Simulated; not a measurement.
## Kick test of a cell of Al5Ni3Pd2

The cell was found from a structure generator's guess, not taken from experiment.

The calculation used an electronic-structure code, DFT PBE, scalar-relativistic, plane waves, PAW. Plane waves to 420 eV, a k mesh through Γ of 14×14×4 on the computed 10-atom cell and Gaussian smearing (0.10 eV); no spin polarisation.

The cell below (10 atoms, space group P4/mmm (No. 123)) is relaxed within its symmetry.

```yaml
crystal:
  lattice:
    - [2.94421, 0.00000, 0.00000]
    - [0.00000, 2.94421, 0.00000]
    - [0.00000, 0.00000, 15.11150]
  atoms:
    - { symbol: Al, position: [0.00000, 0.00000, 0.71902] }
    - { symbol: Al, position: [0.00000, 0.00000, 0.90611] }
    - { symbol: Al, position: [0.00000, 0.00000, 0.09389] }
    - { symbol: Al, position: [0.00000, 0.00000, 0.28098] }
    - { symbol: Al, position: [0.00000, 0.00000, 0.50000] }
    - { symbol: Ni, position: [0.50000, 0.50000, 0.81254] }
    - { symbol: Ni, position: [0.50000, 0.50000, 0.00000] }
    - { symbol: Ni, position: [0.50000, 0.50000, 0.18746] }
    - { symbol: Pd, position: [0.50000, 0.50000, 0.39060] }
    - { symbol: Pd, position: [0.50000, 0.50000, 0.60940] }
```

For the test it was strained at random (σ = 1.5 % a component), the atoms were moved at random (σ = 0.10 Å), and all was relaxed again on a coarse 8×8×2 mesh (in the run’s order of axes) with 0.20 eV smearing, with no symmetry imposed.

Trial moments died out on the coarse mesh, so the last step has no spin; another magnetic start might hold.

Task: What happens?

Result: It returns, within 1 meV/atom of the unmoved cell on that mesh and with the same symmetry when read at 0.1 Å. No instability shows in this cell; modes of other wave vectors, which need another repeat, aren't tested.

Wall-clock times with 10 atoms in the input, where recorded: PBE single point (2 runs), 4.8 to 18 s each; PBE cell relaxation (2 runs), 1.8 to 1.9 min each. They ran on 4 threads of Arm Neoverse V1. Launch command: `dft run input.yaml --threads 4 --pin off --max-ram 8192MiB --backend cpu --events-out ev --progress --plain --runs-dir out`. The times give a sense of scale, and aren't a controlled comparison. The hosts were shared, so the times are rough. The program was a development build.
